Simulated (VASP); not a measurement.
# GaSb (F-43m) in VASP: a series of runs

Aim: see how the results for GaSb move with the level of theory and the settings. Levels: r2SCAN, PBE0. Tasks: single point.

All numbers are computed with VASP 6.6.1; they aren't measurements. Logs are shortened: lines on timing, memory, paths and dates and some standing lists are left out, and cuts for length are marked.

**Measured values to compare with.**

From a printed reference work, data compilation, for a bulk crystal of GaSb at 4.2 K: band gap 0.811 eV (direct).

The results are compared with them further down.

## Step 1: The cell of the first run

It takes space group F-43m (No. 216, cubic). Conventional cell: a = 6.238 Å, b = 6.238 Å, c = 6.238 Å, α = 90.00°, β = 90.00°, γ = 90.00°. Sb (site symmetry -43m) has 4 Ga at 2.70 Å within 3.6 Å. Within 3.6 Å of Ga (site symmetry -43m) lie 4 Sb at 2.70 Å.

## Step 2: Single point, r2SCAN, non-collinear spin, zero start, spin-orbit coupling

POSCAR reads:

```
GaSb
1.0
    0.0000000000      3.1189956238      3.1189956238
    3.1189956238      0.0000000000      3.1189956238
    3.1189956238      3.1189956238      0.0000000000
Sb Ga
1 1
Direct
    0.7500000000      0.7500000000      0.7500000000
    0.0000000000      0.0000000000      0.0000000000
```

INCAR.step1 reads:

```
PREC     = Accurate       # precision mode
ENCUT    = 520            # plane-wave cutoff, eV
ISMEAR   = -1             # smearing method
SIGMA    = 0.05           # smearing width, eV
LREAL    = False          # projectors in reciprocal space
LASPH    = True           # aspherical terms in the spheres
NELM     = 150            # most SCF steps
LNONCOLLINEAR= True           # non-collinear magnetism
MAGMOM   = 0 0 0 0 0 0    # initial moments
LSORBIT  = True           # spin-orbit coupling
GGA_COMPAT= False        
NBANDS   = 30             # bands
GGA      = PE             # functional
ALGO     = Normal         # electronic algorithm
EDIFF    = 1E-4           # SCF threshold, eV
LWAVE    = True           # write WAVECAR
LCHARG   = False          # write CHGCAR
```

INCAR.step2 reads:

```
PREC     = Accurate       # precision mode
ENCUT    = 520            # plane-wave cutoff, eV
EDIFF    = 1E-6           # SCF threshold, eV
ISMEAR   = -1             # smearing method
SIGMA    = 0.05           # smearing width, eV
LREAL    = False          # projectors in reciprocal space
LASPH    = True           # aspherical terms in the spheres
NELM     = 150            # most SCF steps
ALGO     = Normal         # electronic algorithm
ISIF     = 2              # what is computed and relaxed
LWAVE    = False          # write WAVECAR
LCHARG   = False          # write CHGCAR
LNONCOLLINEAR= True           # non-collinear magnetism
MAGMOM   = 0 0 0 0 0 0    # initial moments
LORBIT   = 11             # projections on sites
LSORBIT  = True           # spin-orbit coupling
GGA_COMPAT= False        
LORBMOM  = True         
METAGGA  = R2SCAN         # meta-GGA
LMIXTAU  = True         
NBANDS   = 30             # bands
ISTART   = 1
```

KPOINTS reads:

```
Automatic mesh
0
Gamma
  8 8 8
```

Potentials or basis: VASP PAW PBE potentials, release 64 (Sb, Ga_d).

Run with:

```
cat potpaw_PBE.64/Sb/POTCAR potpaw_PBE.64/Ga_d/POTCAR > POTCAR
cp INCAR.step1 INCAR
mpirun -np 1 vasp_ncl > vasp.out
cp INCAR.step2 INCAR
mpirun -np 1 vasp_ncl > vasp.out
```

OUTCAR:

```text
PREC = Accurate
   ENCUT = 520
   EDIFF = 1E-6
   ISMEAR = -1
   LREAL = False
   LASPH = True
   NELM = 150
   ISIF = 2
   LNONCOLLINEAR = True
   LORBIT = 11
   LSORBIT = True
   METAGGA = R2SCAN
   ISTART = 1

 ion  position               nearest neighbor table
   1  0.750  0.750  0.750-   2 2.70   2 2.70   2 2.70   2 2.70
   2  0.000  0.000  0.000-   1 2.70   1 2.70   1 2.70   1 2.70

  LATTYP: Found a face centered cubic cell.
 ALAT       =     6.2379912476

  Lattice vectors:

 A1 = (   0.0000000000,   3.1189956238,   3.1189956238)
 A2 = (   3.1189956238,   0.0000000000,   3.1189956238)
 A3 = (   3.1189956238,   3.1189956238,   0.0000000000)

Analysis of symmetry for initial positions (statically):
=====================================================================
 Subroutine PRICEL returns:
 Original cell was already a primitive cell.

 Routine SETGRP: Setting up the symmetry group for a
 face centered cubic supercell.

 Subroutine GETGRP returns: Found 24 space group operations
 (whereof 24 operations were pure point group operations)
 out of a pool of 48 trial point group operations.

The static configuration has the point symmetry T_d .

Analysis of symmetry for dynamics (positions and initial velocities):
=====================================================================
 Subroutine PRICEL returns:
 Original cell was already a primitive cell.

 Routine SETGRP: Setting up the symmetry group for a
 face centered cubic supercell.

 Subroutine GETGRP returns: Found 24 space group operations
 (whereof 24 operations were pure point group operations)
 out of a pool of 48 trial point group operations.

The dynamic configuration has the point symmetry T_d .

Analysis of structural, dynamic, and magnetic symmetry:
=====================================================================
 Subroutine PRICEL returns:
 Original cell was already a primitive cell.

 Routine SETGRP: Setting up the symmetry group for a
 face centered cubic supercell.

 Subroutine GETGRP returns: Found 24 space group operations
 (whereof 24 operations were pure point group operations)
 out of a pool of 48 trial point group operations.

The overall configuration has the point symmetry T_d .

 Subroutine INISYM returns: Found 24 space group operations
 (whereof 24 operations are pure point group operations),
 and found     1 'primitive' translations

----------------------------------------------------------------------------------------

                                     Primitive cell

  volume of cell :      60.6840

  direct lattice vectors                    reciprocal lattice vectors
     0.000000000  3.118995624  3.118995624    -0.160308016  0.160308016  0.160308016
     3.118995624  0.000000000  3.118995624     0.160308016 -0.160308016  0.160308016
     3.118995624  3.118995624  0.000000000     0.160308016  0.160308016 -0.160308016

  length of vectors
     4.410925912  4.410925912  4.410925912     0.277661628  0.277661628  0.277661628

  position of ions in fractional coordinates (direct lattice)
     0.750000000  0.750000000  0.750000000
     0.000000000  0.000000000  0.000000000

  ion indices of the primitive-cell ions
   primitive index   ion index
                 1           1
                 2           2

----------------------------------------------------------------------------------------

 KPOINTS: Automatic mesh

Automatic generation of k-mesh.
 Grid dimensions read from file:
 generate k-points for:    8    8    8

 Generating k-lattice:

  Cartesian coordinates                     Fractional coordinates (reciprocal lattice)
    -0.020038502  0.020038502  0.020038502     0.125000000  0.000000000  0.000000000
     0.020038502 -0.020038502  0.020038502     0.000000000  0.125000000  0.000000000
     0.020038502  0.020038502 -0.020038502     0.000000000  0.000000000  0.125000000

  Length of vectors
     0.034707704  0.034707704  0.034707704

[... 95 lines left out ...]

 Free energy of the ion-electron system (eV)
  ---------------------------------------------------
  ext. energy  EPLUGINS =         0.00000000
  ---------------------------------------------------
  free energy    TOTEN  =       -37.64213507 eV

  energy without entropy =      -37.64178075  energy(sigma->0) =      -37.64195791

 E-fermi :   4.3250     XC(G=0):  -9.4523

 val. band max:        4.3192531889   @ k =   0.0000   0.0000   0.0000
 cond. band min:       4.6570164567   @ k =   0.5000   0.0000   0.0000
 fundamental gap:      0.3377632678
 Fermi energy:         4.3250192432

 k-point     1 :       0.0000    0.0000    0.0000
  band No.  band energies     occupation
      1     -11.5481      1.00000
      2     -11.5481      1.00000
      3     -11.5481      1.00000
      4     -11.5481      1.00000
      5     -11.1067      1.00000
      6     -11.1067      1.00000
[... 781 lines left out ...]
     29      14.5120      0.00000
     30      14.5673      0.00000

 [... further k-points ...]

------------------------ aborting loop because EDIFF is reached ----------------------------------------

  FORCE on cell =-STRESS in cart. coord.  units (eV):
  Direction    XX          YY          ZZ          XY          YZ          ZX
  --------------------------------------------------------------------------------------
  -------------------------------------------------------------------------------------
  Total       -0.8919984     -0.8919984     -0.8919984     -0.0000000      0.0000000      0.0000000
  in kB      -23.5505116    -23.5505116    -23.5505116     -0.0000000      0.0000000      0.0000000
  external PRESSURE =     -23.5505116 kB  Pullay stress =       0.0000000 kB

 VOLUME and BASIS-vectors are now :
 -----------------------------------------------------------------------------
  energy-cutoff  :      520.00
  volume of cell :       60.68
      direct lattice vectors                 reciprocal lattice vectors
     0.000000000  3.118995624  3.118995624    -0.160308016  0.160308016  0.160308016
     3.118995624  0.000000000  3.118995624     0.160308016 -0.160308016  0.160308016
     3.118995624  3.118995624  0.000000000     0.160308016  0.160308016 -0.160308016

 POSITION                                       TOTAL-FORCE (eV/Angst)
 -----------------------------------------------------------------------------------
      4.67849      4.67849      4.67849        -0.000000     -0.000000     -0.000000
      0.00000      0.00000      0.00000         0.000000      0.000000      0.000000
 -----------------------------------------------------------------------------------
    total drift:                                0.000000      0.000000      0.000000

  FREE ENERGIE OF THE ION-ELECTRON SYSTEM (eV)
  ---------------------------------------------------
  free  energy   TOTEN  =       -37.6421350667 eV

  energy  without entropy=      -37.6417807540  energy(sigma->0) =      -37.64195791

 orbital moment (x)

 # of ion     p       d       tot
 ----------------------------------------
  1        -0.000  -0.000  -0.000
  2         0.000  -0.000   0.000
 ----------------------------------------
           -0.000  -0.000  -0.000

 orbital moment (y)

 # of ion     p       d       tot
 ----------------------------------------
  1         0.000  -0.000   0.000
  2         0.000  -0.000   0.000
 ----------------------------------------
            0.000  -0.000   0.000

 orbital moment (z)

 # of ion     p       d       tot
 ----------------------------------------
  1         0.000  -0.000  -0.000
  2        -0.000   0.000  -0.000
 ----------------------------------------
           -0.000   0.000  -0.000

 Spin-Orbit-Coupling matrix elements

 Ion:    1  E_soc:     -0.1182390
 l=   1
     0.0000000    -0.0195761    -0.0195761
    -0.0195761     0.0000000    -0.0195761
    -0.0195761    -0.0195761     0.0000000
 l=   2
     0.0000000    -0.0000528     0.0000000    -0.0000528    -0.0000776
    -0.0000528     0.0000000    -0.0000582    -0.0000528    -0.0000194
     0.0000000    -0.0000582     0.0000000    -0.0000582     0.0000000
    -0.0000528    -0.0000528    -0.0000582     0.0000000    -0.0000194
    -0.0000776    -0.0000194     0.0000000    -0.0000194     0.0000000
 l=   3
     0.0000000     0.0000000     0.0000000     0.0000000     0.0000000     0.0000000     0.0000000
     0.0000000     0.0000000     0.0000000     0.0000000     0.0000000     0.0000000     0.0000000
     0.0000000     0.0000000     0.0000000     0.0000000     0.0000000     0.0000000     0.0000000
     0.0000000     0.0000000     0.0000000     0.0000000     0.0000000     0.0000000     0.0000000
     0.0000000     0.0000000     0.0000000     0.0000000     0.0000000     0.0000000     0.0000000
     0.0000000     0.0000000     0.0000000     0.0000000     0.0000000     0.0000000     0.0000000
     0.0000000     0.0000000     0.0000000     0.0000000     0.0000000     0.0000000     0.0000000

 Ion:    2  E_soc:     -0.0117482
 l=   1
     0.0000000    -0.0011731    -0.0011731
    -0.0011731     0.0000000    -0.0011731
    -0.0011731    -0.0011731     0.0000000
 l=   2
     0.0000000    -0.0001480     0.0000000    -0.0001480    -0.0006368
    -0.0001480     0.0000000    -0.0004776    -0.0001480    -0.0001592
     0.0000000    -0.0004776     0.0000000    -0.0004776     0.0000000
    -0.0001480    -0.0001480    -0.0004776     0.0000000    -0.0001592
    -0.0006368    -0.0001592     0.0000000    -0.0001592     0.0000000
 l=   3
     0.0000000     0.0000000     0.0000000     0.0000000     0.0000000     0.0000000     0.0000000
     0.0000000     0.0000000     0.0000000     0.0000000     0.0000000     0.0000000     0.0000000
     0.0000000     0.0000000     0.0000000     0.0000000     0.0000000     0.0000000     0.0000000
     0.0000000     0.0000000     0.0000000     0.0000000     0.0000000     0.0000000     0.0000000
     0.0000000     0.0000000     0.0000000     0.0000000     0.0000000     0.0000000     0.0000000
     0.0000000     0.0000000     0.0000000     0.0000000     0.0000000     0.0000000     0.0000000
     0.0000000     0.0000000     0.0000000     0.0000000     0.0000000     0.0000000     0.0000000

 total charge

# of ion       s       p       d       tot
------------------------------------------
    1        1.111   1.322   0.025   2.458
    2        0.879   0.713   9.958  11.550
--------------------------------------------------
tot          1.989   2.035   9.984  14.008

 magnetization (x)

# of ion       s       p       d       tot
------------------------------------------
    1        0.000  -0.000  -0.000  -0.000
    2       -0.000   0.000   0.000  -0.000
--------------------------------------------------
tot         -0.000  -0.000  -0.000  -0.000

 magnetization (y)

# of ion       s       p       d       tot
------------------------------------------
    1        0.000   0.000   0.000   0.000
    2       -0.000   0.000  -0.000  -0.000
--------------------------------------------------
tot         -0.000   0.000  -0.000  -0.000

 magnetization (z)

# of ion       s       p       d       tot
------------------------------------------
    1        0.000  -0.000   0.000  -0.000
    2       -0.000   0.000   0.000  -0.000
--------------------------------------------------
tot         -0.000  -0.000   0.000  -0.000
```

It took 11 min on 1 thread of AMD EPYC 9R45 (Zen 5), shared host; peak memory 0.48 GiB.

What came out:

* Free energy: -37.6421 eV
* Pressure: -2.4 GPa
* Net moment: 0.00 μB per cell
* Valence electrons inside the program's atomic spheres: Sb 2.46; Ga 11.55

Moments on the atoms (μB; x, y, z):
```
Sb  0.00 0.00 0.00
Ga  0.00 0.00 0.00
```

Caveat: the PAW data sets were made with another functional, which shifts forces and pressure a little.

## Step 3: Single point, PBE0

This run uses another cell than the first one, of 28.62 Å³/atom.

POSCAR reads:

```
GaSb
1.0
    0.0000000000      3.0590000000      3.0590000000
    3.0590000000      0.0000000000      3.0590000000
    3.0590000000      3.0590000000      0.0000000000
Sb Ga
1 1
Direct
    0.7500000000      0.7500000000      0.7500000000
    0.0000000000      0.0000000000      0.0000000000
```

INCAR.step1 reads:

```
SYSTEM = GaSb
ALGO = Normal
EDIFF = 1E-5
ENCUT = 520
GGA = PE
ISIF = 2
ISMEAR = -1
LASPH = .TRUE.
LCHARG = .FALSE.
LREAL = .FALSE.
LWAVE = .TRUE.
NBANDS = 16
NELM = 80
PREC = Accurate
SIGMA = 0.05
```

INCAR.step2 reads:

```
SYSTEM = GaSb
AEXX = 0.25
ALGO = Normal
EDIFF = 1E-6
ENCUT = 520
GGA = PE
ISIF = 2
ISMEAR = -1
ISTART = 1
LASPH = .TRUE.
LCHARG = .FALSE.
LHFCALC = .TRUE.
LREAL = .FALSE.
LWAVE = .FALSE.
NBANDS = 16
NELM = 80
PREC = Accurate
PRECFOCK = Normal
SIGMA = 0.05
```

KPOINTS reads:

```
k-points
0
G
  6 6 6
  0 0 0
```

Potentials or basis: VASP PAW PBE potentials, release 64 (Sb, Ga_d).

Run with:

```
cat potpaw_PBE.64/Sb/POTCAR potpaw_PBE.64/Ga_d/POTCAR > POTCAR
cp INCAR.step1 INCAR
mpirun -np 1 vasp_std > vasp.out
cp INCAR.step2 INCAR
mpirun -np 1 vasp_std > vasp.out
```

Wall time 45 min (1 thread of Oxide Virtual Turin-like, shared host); peak memory 0.19 GiB.

It converged, with:

| Quantity | Value |
| --- | --- |
| Free energy | -9.8069 eV |
| Pressure | -0.2 GPa |
| Band gap on the k mesh | 1.45 eV |

Levels at points of the mesh, in eV from the valence-band top:
```tsv
k point	band 7	band 8	band 9	band 10	band 11	band 12
(0.00, 0.00, 0.00)	0.00	0.00	0.00	1.45	4.13	4.13
(0.50, 0.00, 0.00)	-7.02	-1.27	-1.27	1.68	5.15	5.15
(0.50, 0.50, 0.00)	-7.50	-2.85	-2.85	2.12	2.45	10.62
```

Caveat: the PAW data sets were made with another functional, which shifts forces and pressure a little; spin-orbit coupling is left out, which moves the levels of the heavy elements.

## Step 4: How close it comes

Step 3. A measured gap of GaSb is 0.811 eV (direct; 4.2 K; a printed reference work, data compilation); the calculated 1.45 eV misses it by +0.64 eV. Spin-orbit coupling on Ga, Sb is left out. The value is that of PBE0 on a finite k mesh, which can miss the band edges, without temperature or zero-point motion.
